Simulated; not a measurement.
## Kick test of a cell of LiBr

The cell was reached from a generator's guess, though it ends in a space group that the Crystallography Open Database lists for this formula.

These are results of DFT PBE, scalar-relativistic, plane waves, PAW, not measurements. Plane waves to 420 eV, a k mesh through Γ of 4×6×4 on the computed 8-atom cell and Gaussian smearing (0.02 eV); no spin polarisation.

The cell below (8 atoms, space group Fm-3m (No. 225)) is relaxed within its symmetry.

```
Li Br
1.0
     7.79455    0.00000    0.00000
     0.00000    3.89750    0.00000
     0.00000    0.00000    5.51185
Li Br
4 4
Cartesian
  0.9744 2.9231 1.3785
  6.8201 0.9744 4.1333
  4.8717 2.9231 1.3774
  2.9229 0.9744 4.1345
  0.9742 2.9231 4.1340
  6.8203 0.9744 1.3778
  4.8715 2.9231 4.1338
  2.9231 0.9744 1.3781
```

For the test it was strained at random (σ = 1.5 % a component), the atoms were moved at random (σ = 0.15 Å), and all was relaxed again on a coarse 4×4×2 mesh (in the run’s order of axes) with 0.10 eV smearing, with no symmetry imposed.

**Question.** Is the structure stable against such a distortion?

**Answer.** It returns, within 1 meV/atom of the unmoved cell on that mesh and with the same symmetry when read at 0.1 Å (P1 at 0.01 Å, so small strains and shifts remain). So it is stable against the distortions that fit this cell and that this random move excites. Modes that don't fit the cell aren't tested.

Wall time of the runs with 8 atoms in the input, where recorded: PBE single point, 5.8 s; PBE cell relaxation (2 runs), 29 to 47 s each. They ran on one thread of Arm Neoverse V1. Launch command: `dft run input.yaml --threads 1 --pin off --max-ram 2560MiB --backend cpu --events-out ev --progress --plain --runs-dir out`. The times give a sense of scale, and aren't a controlled comparison. The hosts were shared, and the program was a development build.
